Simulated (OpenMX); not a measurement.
The system is ZrB.

```
CELL_PARAMETERS angstrom
3.30629 0.00000 0.00000
0.00000 3.35484 0.00000
0.00000 0.00000 2.94334
ATOMIC_POSITIONS crystal
Zr 0.00000 0.50000 0.14302
B 0.50000 0.00000 0.76847
```

The cell was built by a generator and needn't be a form met in nature.

Base run:

| Item | Value |
| --- | --- |
| Program | OpenMX 3.8.5 |
| Functional | PBE |
| Potentials or basis | OpenMX 2013 PBE set, Zr7.0-s3p2d2, B7.0-s2p2d1, grid cutoff 400 Ry |
| k mesh | 7 × 7 × 7 |
| Occupations | fermi-dirac, width 0.05 eV |
| Spin | no spin polarisation |

Its results: band gap on the k mesh none (metal or under the smearing width); pressure -14.8 GPa; largest force 0.164 eV/Å.

**Question.** The run is repeated on the same cell with these changes: dispersion from none to D3(BJ). What comes out?

**Answer.** Band gap on the k mesh none (metal or under the smearing width); pressure -18.2 GPa; largest force 0.159 eV/Å.

Dispersion adds attraction, which lowers the pressure at fixed volume and, as a term added to the energy, leaves the levels alone.

Caveats: the basis of atomic orbitals isn't converged, which shifts pressures, moduli and gaps; pairwise dispersion overbinds metals, which lowers pressure and volume (some runs).

Not every run made on this cell is shown here.

Wall times with 2 atoms in the input: PBE single point, 54 s; PBE+D3(BJ) single point, 54 s. They ran on one thread of AMD EPYC 9R45 (Zen 5). The times give a sense of scale, and aren't a controlled comparison. The hosts were shared, so the times are rough.
